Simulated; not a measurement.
Molecular dynamics on a 2×2×1 supercell (16 atoms) of Ga2SbAs (ordering on zincblende), relaxed with r2SCAN. Forces come from PBEsol in a PAW code: a Nosé-Hoover thermostat at fixed volume, 1000 K, steps of 2 fs. Spin polarisation is off, nuclei are classical, and the run is far too short for thermal averages. The structure comes from a prototype and may be hypothetical.

```yaml
crystal:
  lattice:
    - [8.3566440903, 0.0, 0.0]
    - [0.0, 8.3566440903, 0.0]
    - [0.0, 0.0, 5.8968010776]
  atoms:
    - { symbol: As, position: [0.0, 0.0, 0.0] }
    - { symbol: Ga, position: [0.0, 0.25, 0.7670796074] }
    - { symbol: Sb, position: [0.25, 0.25, 0.5] }
    - { symbol: Ga, position: [0.25, 0.0, 0.2329203926] }
    - { symbol: As, position: [0.0, 0.5, 0.0] }
    - { symbol: Ga, position: [0.0, 0.75, 0.7670796074] }
    - { symbol: Sb, position: [0.25, 0.75, 0.5] }
    - { symbol: Ga, position: [0.25, 0.5, 0.2329203926] }
    - { symbol: As, position: [0.5, 0.0, 0.0] }
    - { symbol: Ga, position: [0.5, 0.25, 0.7670796074] }
    - { symbol: Sb, position: [0.75, 0.25, 0.5] }
    - { symbol: Ga, position: [0.75, 0.0, 0.2329203926] }
    - { symbol: As, position: [0.5, 0.5, 0.0] }
    - { symbol: Ga, position: [0.5, 0.75, 0.7670796074] }
    - { symbol: Sb, position: [0.75, 0.75, 0.5] }
    - { symbol: Ga, position: [0.75, 0.5, 0.2329203926] }
kpoints:
  mp_grid: { grid: [2, 2, 2] }
hamiltonian:
  xc: pbesol
scf:
  occupations: { method: fermi_dirac, width: 0.086 }
md:
  ensemble: nvt_nose_hoover
  temperature: 1000
  timestep: 2.0
  n_steps: 30
  initial_velocities: maxwell_boltzmann
  seed: 1563
```

Command: `dft run input.yaml --threads 4 --pin off --max-ram 3686MiB --backend cpu --events-out ev --progress --plain --runs-dir out`. Wall time 4.4 min on 4 threads of Arm Neoverse N1 (shared host); peak host memory 1.8 GiB.

Q: How do temperature and energy develop?

A: The temperature starts at 1000 K, is lowest at step 20 (291 K, 40 fs) and ends at 519 K. The thermostat hasn't had time to restore it. The atoms start on their lattice sites with kinetic energy alone, so much of it first passes into potential energy. By the last step the atoms have moved 0.18 Å in the root mean square, the drift of the whole cell taken out, 0.38 Å at most.
```tsv
step	t (fs)	T (K)	free energy F from step 0 (meV/atom)	kinetic energy (meV/atom)	largest force (eV/Å)
0	0	1000	0.0	121.2	0.10
1	2	996	0.5	120.7	0.22
2	4	983	2.1	119.1	0.39
3	6	962	4.6	116.6	0.58
4	8	933	8.1	113.1	0.78
5	10	897	12.5	108.7	0.97
6	12	855	17.7	103.6	1.16
7	14	807	23.5	97.8	1.34
8	16	756	29.8	91.6	1.52
9	18	701	36.4	85.0	1.69
10	20	646	43.3	78.2	1.86
11	22	590	50.1	71.5	2.02
12	24	535	56.8	64.9	2.16
13	26	484	63.2	58.7	2.29
14	28	437	69.0	52.9	2.41
15	30	395	74.3	47.9	2.52
16	32	359	78.7	43.5	2.61
17	34	331	82.4	40.1	2.68
18	36	310	85.1	37.6	2.73
19	38	297	86.8	36.0	2.76
20	40	291	87.7	35.3	2.78
21	42	294	87.6	35.6	2.77
22	44	303	86.7	36.7	2.75
23	46	318	85.1	38.6	2.71
24	48	339	82.9	41.1	2.65
25	50	365	80.2	44.2	2.58
26	52	393	77.1	47.6	2.50
27	54	424	73.9	51.4	2.40
28	56	456	70.6	55.2	2.30
29	58	488	67.3	59.1	2.19
30	60	519	64.2	62.9	2.07
```

Positions (Å) and forces (eV/Å) at step 30:
```
As  -0.105   0.170  -0.063     0.388  -0.696   0.759
Ga   0.040   2.130   4.492     0.102   0.249   0.329
Sb   1.972   1.995   2.921     1.484   0.094  -0.299
Ga   2.060  -0.058   1.261    -0.089   0.124  -0.018
As  -0.178   4.072   0.005     1.186   0.588   0.503
Ga   0.129   6.299   4.880    -0.246  -0.279  -0.854
Sb   1.960   6.255   2.910     0.392  -0.095   0.262
Ga   2.099   4.114   1.406    -0.754   0.024  -0.119
As   4.173  -0.043  -0.087     0.243   0.179   0.443
Ga   4.168   2.126   4.540    -0.221  -0.371  -0.267
Sb   6.358   2.257   3.084    -1.411  -1.084  -1.065
Ga   6.302  -0.017   1.448    -0.511   0.829  -0.014
As   4.105   4.180  -0.010     0.039   0.345  -0.091
Ga   4.209   6.260   4.399     0.362  -0.112  -0.277
Sb   6.584   6.213   2.850    -0.741   0.399   0.974
Ga   6.171   4.180   1.378    -0.224  -0.193  -0.267
```

Where bands overlap the cell is a metal at that level, and these k meshes limit energies, forces and stress. Overlaps of a few tenths of an eV in semilocal functionals can be an artefact that a hybrid or GW lifts.
